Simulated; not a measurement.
Method: DFT PBE, scalar-relativistic, plane waves, PAW. All cells share a 420 eV cutoff and Γ-centred k meshes spaced about 0.3 Å⁻¹ or finer (0.25 for metals, 2π included). These runs have no spin polarisation.

All energies are static (0 K, no zero-point motion).

Two forms of Cu4Bi2S were relaxed alike.

A.

```xyz
7
Lattice="4.1766 0.0000 0.0000 -2.0883 3.6171 0.0000 0.0000 0.0000 10.4653" Properties=species:S:1:pos:R:3 pbc="T T T"
Cu    0.0000    2.4114    0.0000
Cu    2.0883    1.2057    0.0000
Cu    0.0000    2.4114    5.2327
Cu    2.0883    1.2057    5.2327
Bi    0.0000    0.0000    6.8473
Bi    0.0000    0.0000    3.6180
S     0.0000    0.0000    0.0000
```

B.

```xyz
7
Lattice="0.0000 4.1648 4.1648 4.1648 0.0000 4.1648 4.1648 4.1648 0.0000" Properties=species:S:1:pos:R:3 pbc="T T T"
Cu    7.4841    5.0103    5.0103
Cu    5.0103    7.4841    5.0103
Cu    5.0103    5.0103    7.4841
Cu    7.4841    7.4841    7.4841
Bi    2.0824    2.0824    2.0824
Bi    4.1648    4.1648    4.1648
S     6.2472    6.2472    6.2472
```

Question: Which is lower in energy, and by how much?

Answer: A is lower, by 41 meV/atom. A has space group P6/mmm (No. 191), 22.6 Å³/atom and no gap on its mesh; B has space group F-43m (No. 216), 20.6 Å³/atom and no gap. Counting Bi or Cu atoms around S (for each partner element, those within 1.25 times its shortest distance or 1.15 times the sum of covalent radii, where it is the nearest in units of that sum or under 1.3), A has S 6 and B has S 4. Even the lower one lies +0.12 eV/atom against the reference forms of the elements (uncorrected), so neither is stable at this level. In A, Cu on its first site has 3 S at 2.41 Å and 3 Cu at 2.41 Å; around Bi lie 6 Cu at 2.90 Å, 1 Bi at 3.23 Å and 1 S at 3.62 Å; S has 6 Cu at 2.41 Å and 2 Bi at 3.62 Å; 1 more site not described. In B, Cu has 1 S at 2.14 Å, 3 Cu at 2.39 Å, 6 Bi at 3.41–3.53 Å and 3 Cu at 3.50 Å; Bi on its first site has 12 Cu at 3.41 Å and 4 Bi at 3.61 Å; S is surrounded by 4 Cu at 2.14 Å and 4 Bi at 3.61 Å; 1 more site not described. Both come from trial cells of a structure search, whose lowest cell (P-3m1, 19.2 Å³/atom) lies 21 meV/atom below the lower of the two.

These runs have no spin–orbit coupling, which can matter for Bi. No Hubbard U is applied to the 3d shell of Cu. Trial moments fell under 0.15 μB along the way in P6/mmm and F-43m; another start might hold them. Cells relaxed within their symmetry can be saddle points. Some types were kept out of the candidates beforehand, so the set may lack a known form.

Timing: 5 of the runs behind this (PBE cell relaxation; inputs of 7 atoms) took 55 s to 4.3 min of wall time each (median 2.2 min), on one thread of Arm Neoverse V1. Launch command: `dft run input.yaml --threads 1 --pin off --max-ram 2560MiB --backend cpu --events-out ev --progress --plain --runs-dir out`. The hosts were shared, and the program was a development build.
